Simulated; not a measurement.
# Os-Re-Os stack of (111) layers: electron–phonon coupling and resistivity

Aim: how strongly do electrons couple to phonons in Os-Re-Os stack of (111) layers, and what resistivity does that give?

Method: DFT PBE, scalar-relativistic, plane waves, PAW; PAW set soft_1.

## Step 1: Set-up

The cell holds 3 atoms: 2 Os and 1 Re. Its edges and angles: a = 2.750 Å, b = 2.750 Å, c = 15.490 Å, α = 90.0°, β = 90.0°, γ = 120.0°. Vacuum lies along c.

## Step 2: Rough relaxation

The start is far from rest, so a relaxation with loose thresholds does the first part.

Input file input.yaml:

```yaml
crystal:
  lattice:
    - [2.74983, 0.0, 0.0]
    - [-1.37491, 2.38142, 0.0]
    - [0.0, 0.0, 15.49045]
  atoms:
    - { symbol: Os, position: [0.0, 0.0, 0.35505756] }
    - { symbol: Re, position: [0.33333333, 0.66666667, 0.5] }
    - { symbol: Os, position: [0.66666667, 0.33333333, 0.64494244] }
  periodic: [true, true, false]
kpoints:
  mp_grid: { grid: [9, 9, 1] }
hamiltonian:
  xc: pbe
  pseudopotentials: { kind: paw, paw: { folder: soft_1 } }
scf:
  occupations: { method: gaussian, width: 0.1 }
output:
  forces: true
  stress: true
  eigenvalues: true
relax:
  adjacent_minimum: "off"
  f_tol: 0.05
  max_steps: 80
  cell: { stress_2d_tol: 0.02 }
```

On the command line:

```console
> dft run input.yaml --threads 4 --pin off --max-ram 20480MiB --backend cpu --events-out ev --progress --plain --runs-dir out
```

Numbers of over 12 decimals in the logs are rounded to 6 here.

Output:

```text
Warning: crystal.periodic: the lattice vector that does not repeat stood 0.000° off the slab's normal, 15.490 Å along it as the deck builds it. The run solves the slab on a vector along the normal, 32.781 Å long, with every atom where it was (on the deck's vector they left 11.00 Å outside them, and the widest stretch free of ions among them is 2.25 Å). A fractional position that the run reports is one of the run's ce [...]
The last accepted step is kept in <dir> (removed where the run ends without a failure and the disk answers)
crystal.periodic: the lattice vector that does not repeat stood 0.000° off the slab's normal, 15.490 Å along it as the deck builds it. The run solves the slab on a vector along the normal, 32.781 Å long, with every atom where it was (on the deck's vector they left 11.00 Å outside them, and the widest stretch free of ions among them is 2.25 Å). A fractional position that the run reports is one of the run's cell, which [...]
Engine: dft, aarch64-unknown-linux-gnu
Pseudopotentials: kind: paw
Pseudopotential: Os, paw, valence charge 16, recommended cutoff 420 eV (normal), soft_1/Os.paw
Pseudopotential: Re, paw, valence charge 15, recommended cutoff 420 eV (normal), soft_1/Re.paw
Functional definition: PBE
  parameter kappa = 0.804
  parameter beta = 0.066725
  exchange = pbe_x(kappa = kappa, mu = beta*pi^2/3)
  correlation = pbe_c(beta = beta)
Crystal: 3 atoms, lattice volume = 214.666 Å³
Basis set: ecut = 420 eV, 4195 PW (Γ), exchange–correlation on 40×40×450 points (8 copies of the dense FFT grid, shifted against one another)
Bands: 29, of which v1, the nominal top of the filled ones, is band 24 counted from 1 (23 counted from 0)
Symmetry: 12 space group operations
Space group: P-3m1 (ITA 164), of the structure as read, at distance tolerance 6.0e-5 Å
k-points: 12 of 81
Non-local potential: Os, projectors of the file, l = 0: 3, l = 1: 2, l = 2: 2, l = 3: 1
Non-local potential: Re, projectors of the file, l = 0: 3, l = 1: 2, l = 2: 2, l = 3: 1
PAW form: soft (Blöchl's): semilocal exchange-correlation on the pseudo side does not see the compensation charge
PAW one-centre angular grid: Os, 590 points (default); XC on 64 Gauss nodes
PAW one-centre angular grid: Re, 590 points (default); XC on 64 Gauss nodes
Initial density: superposition of atomic densities (neutral atoms: chi_scale 0, normalization atom)
Initial wavefunctions: pseudopotential atomic-orbital guess
Functional: x = pbe(κ = 0.804, μ = 0.219515), c = pbe(β = 0.066725)
SCF iter   1: F=—  HF=-33639.795170 eV  |F-HF|=—  |Δ(HF+E_count)|=         —  Δρ=2.79e-2  dr2=4.45e0  ethr=3.10e-3  ⟨swp⟩=14.4  Hψ=2787  notcnv=0
preconditioner: auto → LDOS  [metal: Δε(μ)=0.059 eV  Ē_g=5.536 eV  σ=0.100 eV  W_gap=0.31  n_scr=22 (ndim 8)  ℏωp=12.2 eV  f_vac=0.728  D(μ)=3.68/eV (n_scr^D=18)  β→1.0]
SCF iter   2: F=—  HF=-33639.313372 eV  |F-HF|=—  |Δ(HF+E_count)|=   4.82e-1  Δρ=2.01e-2  dr2=1.89e0  ethr=3.10e-3  ⟨swp⟩=4.5  Hψ=1086  notcnv=0  defer=13
SCF iter   3: F=—  HF=-33638.903800 eV  |F-HF|=—  |Δ(HF+E_count)|=   4.10e-1  Δρ=3.31e-3  dr2=7.32e-2  ethr=3.10e-3  ⟨swp⟩=3.8  Hψ=891  notcnv=0  defer=13
SCF iter   4: F=—  HF=-33638.897318 eV  |F-HF|=—  |Δ(HF+E_count)|=   6.48e-3  Δρ=1.12e-3  dr2=2.64e-3  ethr=1.56e-4  ⟨swp⟩=3.8  Hψ=832  notcnv=0  defer=12
SCF iter   5: F=—  HF=-33638.897406 eV  |F-HF|=—  |Δ(HF+E_count)|=   8.81e-5  Δρ=2.58e-4  dr2=1.14e-4  ethr=5.62e-6  ⟨swp⟩=3.8  Hψ=851  notcnv=0  defer=12
SCF iter   6: F=—  HF=-33638.897494 eV  |F-HF|=—  |Δ(HF+E_count)|=   8.78e-5  Δρ=6.15e-5  dr2=7.00e-6  ethr=2.43e-7  ⟨swp⟩=4.2  Hψ=785  notcnv=0  defer=12
SCF iter   7: F=—  HF=-33638.897477 eV  |F-HF|=—  |Δ(HF+E_count)|=   1.63e-5  Δρ=1.60e-5  dr2=8.35e-7  ethr=1.49e-8  ⟨swp⟩=3.5  Hψ=786  notcnv=0  defer=12
iter 8 did not close the SCF: its close was put off until two iterations running show no level that it waits for move by more than its bar (scf_convergence_deferred on its scf_iter line)
SCF iter   8: F=-33638.897478 eV  HF=-33638.897478 eV  |F-HF|=6.72e-8  |Δ(HF+E_count)|=   2.67e-7  Δρ=4.24e-6  dr2=3.33e-8  ethr=2.13e-10  ⟨swp⟩=19.8  Hψ=2604  notcnv=0
iter 9 did not close the SCF: its close was put off until two iterations running show no level that it waits for move by more than its bar (scf_convergence_deferred on its scf_iter line)
SCF iter   9: F=-33638.897478 eV  HF=-33638.897478 eV  |F-HF|=4.10e-9  |Δ(HF+E_count)|=   7.65e-8  Δρ=1.20e-6  dr2=3.56e-9  ethr=7.08e-11  ⟨swp⟩=5.3  Hψ=1687  notcnv=0
SCF iter  10: F=-33638.897478 eV  HF=-33638.897478 eV  |F-HF|=2.00e-9  |Δ(HF+E_count)|=   4.61e-9  Δρ=1.96e-7  dr2=7.08e-11  ethr=7.56e-12  ⟨swp⟩=4.2  Hψ=1449  notcnv=0
SCF 1 converged in 10 iterations: F = -33638.897478 eV  dr2 = 7.08e-11
  greatest PAW one-centre occupation: 1.000 electrons in one spin orbital (limit 2), on the Os atom at site 2 (counted from 0), in its partial waves of l = 0
relax step   1: F+E_penalty+E_count = -33638.89747781 eV  Δ(F+E_penalty+E_count) = +0.000e0 eV  max|allowed force component| = 1.213e0 eV/Å  Δτ_max = 0.0000 Å  P = -14.145 N/m  Ω = 214.666 Å³  fix = [c, alpha, beta]  reactions: c -0.000 N/m  (10 SCF iters, dr2 threshold 1.00e-7 eV, accepted)
Crystal: 3 atoms, lattice volume = 202.216 Å³
Basis set: ecut = 420 eV, 4003 PW (Γ), exchange–correlation on 40×40×450 points (8 copies of the dense FFT grid, shifted against one another)
Initial density: handed on by an earlier stage of this run
Initial wavefunctions: those handed on with the density
SCF iter   1: F=—  HF=-33638.856920 eV  |F-HF|=—  |Δ(HF+E_count)|=         —  Δρ=1.44e-2  dr2=2.05e0  ethr=3.10e-3  ⟨swp⟩=14.7  Hψ=2382  notcnv=0
preconditioner: auto → LDOS  [insulator: Δε(μ)=0.275 eV  Ē_g=6.239 eV  σ=0.100 eV  W_gap=0.56  n_scr=22 (ndim 8)  ℏωp=12.5 eV  f_vac=0.748  D(μ)=3.06/eV (n_scr^D=16)  ε∞_Penn≈5.0  β→1.0]
SCF iter   2: F=—  HF=-33638.726235 eV  |F-HF|=—  |Δ(HF+E_count)|=   1.31e-1  Δρ=5.97e-3  dr2=9.49e-2  ethr=3.10e-3  ⟨swp⟩=3.8  Hψ=748  notcnv=0  defer=12
SCF iter   3: F=—  HF=-33638.717442 eV  |F-HF|=—  |Δ(HF+E_count)|=   8.79e-3  Δρ=2.52e-3  dr2=2.69e-2  ethr=2.02e-4  ⟨swp⟩=4.1  Hψ=994  notcnv=0  defer=12
SCF iter   4: F=—  HF=-33638.711002 eV  |F-HF|=—  |Δ(HF+E_count)|=   6.44e-3  Δρ=6.68e-4  dr2=1.21e-3  ethr=5.72e-5  ⟨swp⟩=3.7  Hψ=770  notcnv=0  defer=12
SCF iter   5: F=—  HF=-33638.711112 eV  |F-HF|=—  |Δ(HF+E_count)|=   1.10e-4  Δρ=1.71e-4  dr2=5.07e-5  ethr=2.58e-6  ⟨swp⟩=3.4  Hψ=760  notcnv=0  defer=12
SCF iter   6: F=—  HF=-33638.711085 eV  |F-HF|=—  |Δ(HF+E_count)|=   2.71e-5  Δρ=3.24e-5  dr2=1.45e-6  ethr=1.08e-7  ⟨swp⟩=4.2  Hψ=888  notcnv=0  defer=12
[...]
SCF iter   3: F=—  HF=-33639.084933 eV  |F-HF|=—  |Δ(HF+E_count)|=   7.38e-2  Δρ=9.04e-4  dr2=3.43e-3  ethr=1.91e-3  ⟨swp⟩=3.2  Hψ=576  notcnv=0  defer=11
SCF iter   4: F=—  HF=-33639.088253 eV  |F-HF|=—  |Δ(HF+E_count)|=   3.32e-3  Δρ=5.85e-4  dr2=2.38e-3  ethr=7.31e-6  ⟨swp⟩=4.8  Hψ=1001  notcnv=0  defer=10
SCF iter   5: F=—  HF=-33639.088014 eV  |F-HF|=—  |Δ(HF+E_count)|=   2.39e-4  Δρ=1.37e-4  dr2=4.78e-5  ethr=5.07e-6  ⟨swp⟩=3.2  Hψ=669  notcnv=0  defer=10
SCF iter   6: F=—  HF=-33639.088027 eV  |F-HF|=—  |Δ(HF+E_count)|=   1.35e-5  Δρ=5.11e-5  dr2=8.87e-6  ethr=1.02e-7  ⟨swp⟩=4.1  Hψ=840  notcnv=0  defer=10
SCF iter   7: F=—  HF=-33639.088030 eV  |F-HF|=—  |Δ(HF+E_count)|=   2.44e-6  Δρ=6.26e-6  dr2=5.80e-8  ethr=1.89e-8  ⟨swp⟩=4.1  Hψ=818  notcnv=0  defer=10
SCF iter   8: F=—  HF=-33639.087996 eV  |F-HF|=—  |Δ(HF+E_count)|=   3.35e-5  Δρ=2.42e-6  dr2=9.84e-9  ethr=1.23e-10  ⟨swp⟩=4.7  Hψ=950  notcnv=0  defer=9
SCF iter   9: F=—  HF=-33639.087996 eV  |F-HF|=—  |Δ(HF+E_count)|=   1.87e-8  Δρ=8.56e-7  dr2=2.49e-9  ethr=2.09e-11  ⟨swp⟩=3.8  Hψ=829  notcnv=0  defer=9
SCF iter  10: F=—  HF=-33639.087996 eV  |F-HF|=—  |Δ(HF+E_count)|=   2.19e-9  Δρ=1.66e-7  dr2=3.34e-11  ethr=5.29e-12  ⟨swp⟩=4.4  Hψ=910  notcnv=0  defer=9
SCF iter  11: F=—  HF=-33639.087996 eV  |F-HF|=—  |Δ(HF+E_count)|=  5.24e-10  Δρ=7.88e-8  dr2=3.98e-11  ethr=1.00e-12  ⟨swp⟩=21.0  Hψ=3104  notcnv=0
SCF iter  12: F=—  HF=-33639.087996 eV  |F-HF|=—  |Δ(HF+E_count)|=  8.00e-11  Δρ=2.40e-8  dr2=4.63e-12  ethr=1.00e-12  ⟨swp⟩=1.1  Hψ=338  notcnv=0
SCF iter  13: F=-33639.087996 eV  HF=-33639.087996 eV  |F-HF|=5.82e-11  |Δ(HF+E_count)|=  1.09e-10  Δρ=1.09e-8  dr2=9.08e-13  ethr=1.00e-12  ⟨swp⟩=9.9  Hψ=2203  notcnv=0
the search or the solves at the SCF's close seem to have found levels that the self-consistency loop had missed (the run counts 1). By its estimate they hold under 1e-12 electrons; where the run keeps them, the occupations were computed again with them
SCF 3 converged in 13 iterations: F = -33639.087996 eV  dr2 = 9.08e-13
relax step   3: F+E_penalty+E_count = -33639.08799626 eV  Δ(F+E_penalty+E_count) = -1.905e-1 eV  max|allowed force component| = 3.134e-1 eV/Å  Δτ_max = 0.0480 Å  P = -1.391 N/m  Ω = 207.181 Å³  energy of the carried Pulay correction = +8.954e-4 eV  fix = [c, alpha, beta]  reactions: c -0.000 N/m  (13 SCF iters, accepted)
[...]
relax step   4: F+E_penalty+E_count = -33639.09472964 eV  Δ(F+E_penalty+E_count) = -6.733e-3 eV  max|allowed force component| = 3.982e-2 eV/Å  Δτ_max = 0.0173 Å  P = +0.128 N/m  Ω = 206.768 Å³  energy of the carried Pulay correction = +9.458e-4 eV  fix = [c, alpha, beta]  reactions: c +0.000 N/m  (5 SCF iters, dr2 threshold 3.00e-7 eV, accepted)
[...]
relax step   5: F+E_penalty+E_count = -33639.09485726 eV  Δ(F+E_penalty+E_count) = -1.276e-4 eV  max|allowed force component| = 1.221e-4 eV/Å  Δτ_max = 0.0032 Å  P = +0.004 N/m  Ω = 206.938 Å³  energy of the carried Pulay correction = +9.251e-4 eV  fix = [c, alpha, beta]  reactions: c +0.000 N/m  (6 SCF iters, dr2 threshold 1.94e-8 eV, accepted)
Initial wavefunctions: pseudopotential atomic-orbital guess (no wavefunctions were taken with the density)
iter 1 solved again at ethr=7.10e-7 eV; its pass at ethr=3.10e-3 eV (dr2=3.34e-4 eV) is discarded
SCF iter   1: F=—  HF=-33639.093847 eV  |F-HF|=—  |Δ(HF+E_count)|=         —  Δρ=5.02e-5  dr2=9.45e-7  ethr=7.10e-7  ⟨swp⟩=6.7  Hψ=4402  notcnv=0
preconditioner: auto → LDOS  [insulator: Δε(μ)=0.192 eV  Ē_g=5.695 eV  σ=0.100 eV  W_gap=0.56  n_scr=22 (ndim 8)  ℏωp=12.4 eV  f_vac=0.738  D(μ)=2.96/eV (n_scr^D=16)  ε∞_Penn≈5.7  β→1.0]
SCF iter   2: F=—  HF=-33639.093810 eV  |F-HF|=—  |Δ(HF+E_count)|=   3.69e-5  Δρ=9.57e-6  dr2=1.55e-7  ethr=2.01e-9  ⟨swp⟩=4.9  Hψ=1140  notcnv=0
SCF iter   3: F=—  HF=-33639.093810 eV  |F-HF|=—  |Δ(HF+E_count)|=   3.36e-8  Δρ=2.75e-6  dr2=2.31e-8  ethr=3.31e-10  ⟨swp⟩=3.7  Hψ=846  notcnv=0
SCF iter   4: F=—  HF=-33639.093810 eV  |F-HF|=—  |Δ(HF+E_count)|=   1.41e-8  Δρ=6.56e-7  dr2=1.44e-9  ethr=4.92e-11  ⟨swp⟩=4.5  Hψ=927  notcnv=0
SCF iter   5: F=—  HF=-33639.093810 eV  |F-HF|=—  |Δ(HF+E_count)|=   1.41e-9  Δρ=1.43e-7  dr2=3.46e-11  ethr=3.07e-12  ⟨swp⟩=3.2  Hψ=751  notcnv=0
SCF iter   6: F=—  HF=-33639.093810 eV  |F-HF|=—  |Δ(HF+E_count)|=  2.84e-10  Δρ=3.97e-8  dr2=3.94e-12  ethr=1.00e-12  ⟨swp⟩=2.2  Hψ=512  notcnv=0
SCF iter   7: F=-33639.093810 eV  HF=-33639.093810 eV  |F-HF|=1.24e-10  |Δ(HF+E_count)|=  7.28e-12  Δρ=9.30e-9  dr2=1.94e-13  ethr=1.00e-12  ⟨swp⟩=15.8  Hψ=2760  notcnv=0
SCF 6 converged in 7 iterations: F = -33639.093810 eV  dr2 = 1.94e-13
relax step   6: F+E_penalty+E_count = -33639.09381014 eV  Δ(F+E_penalty+E_count) = +1.047e-3 eV  max|allowed force component| = 3.352e-4 eV/Å  Δτ_max = 0.0000 Å  P = +0.015 N/m  Ω = 206.938 Å³  fix = [c, alpha, beta]  reactions: c +0.000 N/m  stress off target by 1.47e-2 N/m on what of the cell is left free  SCF on the basis re-selected at this cell (its energy is not comparable with the rows above)  (7 SCF iters)
basis re-selected at this cell: Δ(F+E_penalty+E_count) = +1.047e-3 eV, ΔP = +0.011 N/m vs the last step (what re-selecting the basis moved, of the pressure what is left beyond the Pulay correction that the steps carried, after the strain that the cell walked since its last selection, with what the two solves' SCF thresholds leave and, on support functions, any second-order correction that the steps lacked; it is no m [...]
SCF converged after 7 iterations
Free energy (F): -33639.093810 eV
Harris-Foulkes:  -33639.093810 eV  (|F-HF|=1.24e-10)
Internal energy: -33639.079022 eV  (E = F + TS)
E sigma→0 (E₀):  -33639.086416 eV
Entropy (-TS):   -0.014788 eV (-4.929 meV/atom)
Fermi energy:    -5.313554 eV
--- Per-component energies (eV) ---
  E_band       = -1624.009256
  E_kinetic    = 1504.021002
  E_local      = -194778.442631  (includes V_loc(G=0)·N_el)
  E_nonlocal   = 474.819867
  E_hartree    = 96303.098313
  E_xc         = -821.806693
  E_vxc        = -779.113753  (∫ρ·V_xc dr)
  E_paw        = -26799.284146  (= ΣΔE_a)
  E_vpaw       = -651.491241  (= ΣTr[D̂ρ^β])
  E_aug_tail   = 0.000942  (compensation charges beyond the density's cutoff)
  E_ewald      = 90478.514324
  E_smearing   = -0.014788  (= −TS)
  E_closure    = -0.000000  (closes the sum)
  Σ components = -33639.093810   (vs F -33639.093810, Δ=0.00e0)
--- Forces (eV/Å), atoms counted from 1 ---
  atom   1  Os     0.00000000    -0.00000000    -0.00033520
  atom   2  Re     0.00000000    -0.00000000     0.00000000
  atom   3  Os    -0.00000000     0.00000000     0.00033520
  max |Σ_I F_I| component: 3.47e-18 eV/Å
--- 2D stress c σ (N/m, compression-positive) ---
        0.014661       0.000000       0.000000
        0.000000       0.014661      -0.000000
        0.000000      -0.000000       0.000000
  P = ½ c Tr σ = 0.0147 N/m
--- Band table (eV; the first three rows and the last of 12) ---
  k-point 0: bands = [... 20 lower, -7.3116, -7.2172, -7.2172, -6.0975, -4.7490, -4.4777, -4.4777, -4.3163, ... 1 higher]
  k-point 1: bands = [... 20 lower, -7.2100, -6.9840, -6.7746, -6.6930, -5.6334, -4.9071, -4.6917, -4.1228, ... 1 higher]
  k-point 2: bands = [... 20 lower, -6.9240, -6.6411, -5.9843, -5.9831, -5.5324, -5.0554, -4.5894, -3.8875, ... 1 higher]
  k-point 11: bands = [... 20 lower, -7.5566, -7.5489, -5.1338, -5.1338, -3.5516, -3.5516, -2.3049, 1.8683, ... 1 higher]
--- Relaxed structure (5 steps of the walk, 4 accepted, 1 SCFs on fresh bases) ---
  F+E_penalty+E_count = -33639.09381014 eV   max|allowed force component| = 3.352e-4 eV/Å   (the final SCF, on the basis selected at the relaxed cell)
  cell:  # Å, volume = 206.9376 Å³
    - [2.699877, -2.834312645232575e-6, 0]
    - [-1.349936, 2.338164, 0]
    - [0, 0, 32.780894478792]
  atoms:
    - { symbol: Os, position: [1.8423009347992827e-18, 0, 0.169869] }
    - { symbol: Re, position: [0.333333, 0.666667, 0.236273] }
    - { symbol: Os, position: [0.666667, 0.333333, 0.302676] }
```

It took 10 s on 4 threads of Arm Neoverse V2, shared host; peak memory 0.55 GiB; 36 s of CPU time.

Relaxation path:

| step | energy less that of the first step (eV) | largest force component (eV/Å) | volume (Å³) |
| --- | --- | --- | --- |
| 1 | 0.0000 | 1.2129 | 214.67 |
| 2 | 0.1864 | 2.7507 | 202.22 |
| 3 | -0.1905 | 0.3134 | 207.18 |
| 4 | -0.1973 | 0.0398 | 206.77 |
| 5 | -0.1974 | 0.0001 | 206.94 |
| 6* | -0.1963 | 0.0003 | 206.94 |

Relaxation steps marked * repeat the geometry before them on a plane-wave basis chosen anew for their cell, so energy and pressure can jump there. Relaxation step 2 was tried and not accepted.

Forces are held to the 12 operations that the run works with; a distortion that breaks them can't arise in this run.

| cell as run | before | after | change |
| --- | --- | --- | --- |
| a (Å) | 2.750 | 2.700 | -1.8 % |
| b (Å) | 2.750 | 2.700 | -1.8 % |

The atoms that moved most (Å, along periodic axes as changes of fractional coordinates times the final cell, across vacuum about the mean position):

| atom | dx | dy | dz | length |
| --- | --- | --- | --- | --- |
| Os1 | 0.000 | 0.000 | 0.068 | 0.068 |
| Os3 | 0.000 | 0.000 | -0.068 | 0.068 |

Final coordinates:

```cif
data_structure
_symmetry_space_group_name_H-M 'P 1'
_symmetry_Int_Tables_number 1
_cell_length_a 2.6999
_cell_length_b 2.6999
_cell_length_c 32.7809
_cell_angle_alpha 90.000
_cell_angle_beta 90.000
_cell_angle_gamma 120.000
_cell_volume 206.94
loop_
_atom_site_label
_atom_site_type_symbol
_atom_site_fract_x
_atom_site_fract_y
_atom_site_fract_z
_atom_site_occupancy
Os1 Os 0.00000 0.00000 0.16987 1
Re2 Re 0.33333 0.66667 0.23627 1
Os3 Os 0.66667 0.33333 0.30268 1
```

Numbers from this step:

```
metallic on mesh  : yes
gap on the k-mesh : 0 eV
```

The relaxation ends with a largest force component of 3.4e-4 eV/Å.

## Step 3: Relaxation

The structure is brought to rest under this functional.

input.yaml, the sections that differ from step 2:

```yaml
crystal:
  lattice:
    - [2.6998770221, -2.8343e-06, 0.0]
    - [-1.3499360565, 2.3381635054, 0.0]
    - [0.0, 0.0, 32.7808944788]
  atoms:
    - { symbol: Os, position: [0.0, 0.0, 0.1698686791] }
    - { symbol: Re, position: [0.3333333333, 0.6666666667, 0.2362725338] }
    - { symbol: Os, position: [0.6666666667, 0.3333333333, 0.3026763886] }
  periodic: [true, true, false]
kpoints:
  mp_grid: { grid: [12, 12, 1] }
relax:
  adjacent_minimum: "off"
  f_tol: 0.005
  max_steps: 80
  cell: { stress_2d_tol: 0.02 }
# hamiltonian, scf, output: as in step 2
```

Output:

```text
[the first part of the log is left out]
  E_vxc        = -779.054481  (∫ρ·V_xc dr)
  E_paw        = -26799.307713  (= ΣΔE_a)
  E_vpaw       = -651.530854  (= ΣTr[D̂ρ^β])
  E_aug_tail   = 0.000944  (compensation charges beyond the density's cutoff)
  E_ewald      = 90306.161138
  E_smearing   = -0.019964  (= −TS)
  E_closure    = -0.000000  (closes the sum)
  Σ components = -33639.024249   (vs F -33639.024249, Δ=0.00e0)
--- Forces (eV/Å), atoms counted from 1 ---
  atom   1  Os     0.00000000    -0.00000000    -0.00146149
[...]
0.000000       0.007490      -0.000000
        0.000000      -0.000000       0.000000
  P = ½ c Tr σ = 0.0075 N/m
--- Band table (eV; the first three rows and the last of 19) ---
[...]
--- Relaxed structure (3 steps of the walk, 3 accepted, 1 SCFs on fresh bases) ---
[...]
cell:  # Å, volume = 207.4432 Å³
    - [2.703173, -2.8377452544927123e-6, 0]
    - [-1.351584, 2.341018, 0]
    - [0, 0, 32.7808944788]
  atoms:
    - { symbol: Os, position: [0, 0, 0.169995] }
    - { symbol: Re, position: [0.333333, 0.666667, 0.236273] }
    - { symbol: Os, position: [0.666667, 0.333333, 0.302550] }
```

Run time: 8.3 s. Hardware: 4 threads; peak memory 0.58 GiB; 31 s of CPU time.

The steps of the relaxation:

| step | energy less that of the first step (eV) | largest force component (eV/Å) | volume (Å³) |
| --- | --- | --- | --- |
| 1 | 0.0000 | 0.0257 | 206.94 |
| 2 | 0.0000 | 0.0165 | 207.87 |
| 3 | -0.0003 | 0.0015 | 207.44 |
| 4 | -0.0004 | 0.0015 | 207.44 |

The log counts 1 steps on a newly chosen plane-wave basis, not all of them marked here; energy and pressure can jump at such steps.

| cell as run | before | after | change |
| --- | --- | --- | --- |
| a (Å) | 2.700 | 2.703 | +0.1 % |
| b (Å) | 2.700 | 2.703 | +0.1 % |

The relaxed structure:

```xyz
3
Lattice="2.7032 0.0000 0.0000 -1.3516 2.3410 0.0000 0.0000 0.0000 32.7809" Properties=species:S:1:pos:R:3
Os    0.0000    0.0000    5.5726
Re    0.0000    1.5607    7.7452
Os    1.3516    0.7803    9.9179
```

(Continued in part 2 of 3.)

[Logs are printed without paths, hosts, clocks, repeated set-up lines and the standing remarks that a program may print on its own settings, such as how far it seeks lower states.]

[Hosts, paths, dates, database ids (printed as entryN), source tags and the programs' standing remarks are cut or masked in the printed files.]
